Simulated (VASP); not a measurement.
Set up this calculation in VASP 6.6.1, as the native input.

```
Task                   : single point
Functional             : PBE
Potentials or basis    : VASP PAW PBE potentials, release 64 (N)
Cutoff                 : 520 eV
k mesh                 : 1 × 1 × 1
Occupations            : gaussian, width 0.01 eV
Spin                   : no spin polarisation
Dipole correction      : no
Further INCAR settings : ALGO = Fast; EDIFF = 1e-06; NBANDS = 12
```

The structure of N2 lies in POSCAR:

```
N
1.0
   11.0000000000      0.0000000000      0.0000000000
    0.0000000000     11.5000000000      0.0000000000
    0.0000000000      0.0000000000     12.0000000000
N
2
Direct
    0.5000000000      0.5000000000      0.4540848880
    0.5000000000      0.5000000000      0.5484151120
```

These files were run (other wordings do the same):

INCAR

```
SYSTEM = N
PREC = Accurate
ENCUT = 520
EDIFF = 1E-6
ISMEAR = 0
SIGMA = 0.01
LREAL = .False.
LASPH = .True.
NELM = 100
ALGO = Fast
ISIF = 2
LWAVE = .False.
LCHARG = .False.
GGA = PE
NBANDS = 12
```

KPOINTS

```
regular mesh
0
Gamma
  1 1 1
  0 0 0
```

Potentials or basis: VASP PAW PBE potentials, release 64 (N).

The run is started by

```console
$ cat potpaw_PBE.64/N/POTCAR > POTCAR
$ mpirun -np 1 vasp_gam > vasp.out
```

It gave:

```json
{"Largest force": "2.638 eV/Å", "Gap between the frontier levels": "7.84 eV"}
```

Caveat: the standard files for N, O and F lose accuracy on very short bonds.

Wall time 99 s on 1 thread of Intel(R) Xeon(R) Platinum 8488C (Sapphire Rapids), on a shared host, peak memory 1.1 GiB.
